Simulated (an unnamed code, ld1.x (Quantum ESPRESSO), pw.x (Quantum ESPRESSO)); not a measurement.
H (Z = 1): does the RRKJ potential hold in the solid?

H (Z = 1), norm-conserving RRKJ (Kleinman–Bylander form), made with ld1.x (Quantum ESPRESSO) 7.5 (PBE, scalar-relativistic). Core none, reference 1s1. Waves: 2p channel at -0.15 Ry: rc 1.35 bohr; 1s (bound): rc 1.45 bohr. Local part: the s channel. Core correction: none.

Atomic tests: cutoffs needed: 18 Ry and 30 Ry (the cutoffs (Ry, on a coarse ladder) from which the occupation-weighted sum of valence levels, in a spherical-Bessel basis at the reference potential, stays within 10 and 1 mRy of its value at 400 Ry); ghost test: no extra level below or beside the all-electron valence levels (p, s, d, f tested) (spherical-Bessel basis up to 400 Ry, 20 bohr box).

Crystal test: diamond H in pw.x 7.5, no spin, 15³ k-points, Fermi–Dirac smearing 0.01 Ry, cutoffs 40/160 Ry. The reference is all-electron LAPW (unnamed code) with the same functional, mesh and smearing; V0 and B0 come from Birch–Murnaghan fits to the pressures at five volumes. Errors are pseudo minus all-electron; Δ is the rms difference of the E(V) curves that follow from these fits, minima aligned, over ±6 % about the mean V0. Mesh and smearing are coarse, so the numbers serve the comparison and aren't converged zero-temperature values; the lattice is a test structure that the element need not adopt.

All-electron: a0 = 3.013 Å (V0 = 3.42 Å³/atom), B0 = 91.2 GPa.

Problem. How far does the potential miss the all-electron equation of state?

Solution. mean pressure error (GPa): +1.37; a0 (Å): 3.028; a0 error (%): +0.49; B0 error (%): -0.8; Δ (meV/atom): 1.0. The largest radius (1.45 bohr) exceeds half the bond length (1.23 bohr), so the spheres overlap, which is one possible source of error among others. This is a poor potential for the solid.

```
V (Å³/atom)  P all-electron (GPa)  P pseudo (GPa)
      3.256                  4.83            6.40
      3.341                  2.18            3.64
      3.427                 -0.21            1.16
      3.513                 -2.36           -1.08
      3.598                 -4.29           -3.09
```

Problem. At the middle volume, how do free energy and pressure move when the wave cutoff is lowered (ecutrho kept at four times it)?

Solution.

| cutoff (Ry) | shift of F (meV/atom) | shift of P (GPa) |
| --- | --- | --- |
| 18 | +95.1 | -10.23 |
| 24 | +25.4 | -4.68 |
| 32 | +2.3 | -0.88 |

The run at the middle volume (120 k-points, 6 iterations) took about 1.5 s on one core of a shared host (AMD EPYC 9R45, 192 threads, 1484 GiB, load 24).
